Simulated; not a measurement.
LiBr: from a trial structure to a relaxed crystal

Computed with an electronic-structure code, DFT PBE, scalar-relativistic, plane waves, PAW. Cutoff 420 eV, Γ-centred k mesh, Gaussian smearing, no spin polarisation in the final step.

The start puts LiBr on the sites of a reported FeS cell (P4/nmm, No. 129), with Li in place of Fe, Br in place of S, at a guessed volume.

```
CELL_PARAMETERS angstrom
4.21406 0.00000 0.00000
0.00000 4.21406 0.00000
0.00000 0.00000 5.77338
ATOMIC_POSITIONS crystal
Li 0.00000 0.00000 0.00000
Li 0.50000 0.50000 0.00000
Br 0.00000 0.50000 0.26020
Br 0.50000 0.00000 0.73980
```

Cell and atoms relax at zero pressure; the relaxation can't lower the symmetry of the start. After a coarse first stage the cell is made exact in the group found at 0.06 Å.

Energies over the elements count from the elements' standard structures at the same level, with no empirical corrections.

Task: Which crystal results?

Result: It keeps P4/nmm (No. 129). The result has the litharge (Br on Pb sites) structure. Conventional cell: a = 4.535 Å, c = 5.501 Å. Around Li lie 4 Br at 2.56 Å and 4 Li at 3.21 Å; around Br lie 4 Li at 2.56 Å.

```xyz
4
Lattice="4.5347 0.0000 0.0000 0.0000 4.5347 0.0000 0.0000 0.0000 5.5013" Properties=species:S:1:pos:R:3 pbc="T T T"
Li    0.0000    0.0000    0.0000
Li    2.2673    2.2673    0.0000
Br    0.0000    2.2673    1.1789
Br    2.2673    0.0000    4.3224
```

Task: What are its volume, energy, density and gap?

Result: The volume per atom is 28.3 Å³ and the density is 2.5 g/cm³. The energy over the elements is -1.530 eV/atom. The gap on the 6×6×4 mesh is 4.88 eV.

The final run used a 6×6×4 mesh on its 4-atom cell and 0.02 eV smearing. Weakly bound directions are ill-defined at this level, which has no dispersion term. Symmetry constrained the relaxation, so the result can be a saddle point.

Cost: 3 runs of about 0.53 core-minutes in all, on Intel Xeon 6975P-C (Granite Rapids) (shared hosts).